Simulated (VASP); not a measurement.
Wanted: the native input for a VASP 6.6.1 run.

```
Task                   : single point
Functional             : LDA
Potentials or basis    : VASP PAW LDA potentials, release 64 (O, C, H)
Cutoff                 : 520 eV
k mesh                 : 1 × 1 × 1
Occupations            : fermi-dirac, width 0.05 eV
Spin                   : no spin polarisation
Dipole correction      : no
Further INCAR settings : LREAL = Auto; ALGO = Normal; EDIFF = 1e-06; NBANDS = 70
```

The structure of H2CO lies in POSCAR:

```
H2CO
1.0
    7.6012920000      0.0000000000      0.0000000000
    0.0000000000      7.6012920000      0.0000000000
    0.0000000000      0.0000000000      7.6012920000
O C H
8 8 16
Direct
    1.0193661814      0.4627108128      0.5159912289
    0.3015803103      0.3015013763      0.7626071989
    0.6634266911      0.7657908682      0.8340029563
    0.2105036881      0.2752558381      0.1222160654
    0.0636470747     -0.0567008872     -0.2629816089
    0.1452779343      0.7524247194      0.2662442122
    0.5647855654      0.6542177304      0.4000767238
    0.6413120296      0.2309738923      0.1224397116
    0.9517592536      0.3626094090      0.6241570512
    0.3878419616      0.1896388140      0.8438960114
    0.5897944718      0.6209733819      0.8465139874
    0.2199889177      0.4312819452      0.0871036134
   -0.0233381378     -0.0393748852     -0.1239263009
    0.1274520174      0.8591828863      0.3918412817
    0.7151021169      0.6242754521      0.3703975587
    0.5970695508      0.2040442598      0.2765319369
    0.9074904635      0.2247512660      0.5800066620
    0.9187780183      0.3870131551      0.7645410806
    0.5403423523      0.2156738618      0.8555387689
    0.3188800009      0.1115862935      0.9427870946
    0.5282128354      0.5590760097      0.7345856468
    0.5881237032      0.5596285474      0.9971199633
    0.3273259335      0.5102553619      0.0397432436
    0.0751714314      0.4990467410      0.1014038140
    0.0384276778     -0.1217556173     -0.0196677091
   -0.1609989460      0.0042492776     -0.1339509126
    0.2174761869      0.9833723004      0.3878551173
    0.0154184315      0.8277277073      0.4933898079
    0.8448300631      0.6811736742      0.4457137024
    0.7411371646      0.5857556847      0.2391567118
    0.4542648802      0.1993608455      0.3236160379
    0.6868437629      0.2249749122      0.4076938499
```

The cell was built by a generator and needn't be a form met in nature.

One way to write it, as run:

INCAR

```
PREC = Accurate
ENCUT = 520
EDIFF = 1E-6
ISMEAR = -1
SIGMA = 0.05
LREAL = Auto
LASPH = T
NELM = 100
ALGO = Normal
ISIF = 2
LWAVE = F
LCHARG = F
NBANDS = 70
```

KPOINTS

```
Automatic mesh
0
Gamma
  1 1 1
```

Potentials or basis: VASP PAW LDA potentials, release 64 (O, C, H).

Command:

```sh
$ cat potpaw_LDA.64/O/POTCAR potpaw_LDA.64/C/POTCAR potpaw_LDA.64/H/POTCAR > POTCAR
$ mpirun -np 1 vasp_gam > vasp.out
```

It gave:

```yaml
Pressure: -3.3 GPa
Largest_force: 5.497 eV/Å
Band_gap_on_the_k_mesh: 2.12 eV, direct
```

Caveat: the standard files for N, O and F lose accuracy on very short bonds.

Wall time 27 s on 1 thread of Intel(R) Xeon(R) 6975P-C (Granite Rapids), with other jobs on the host, peak memory 0.35 GiB.
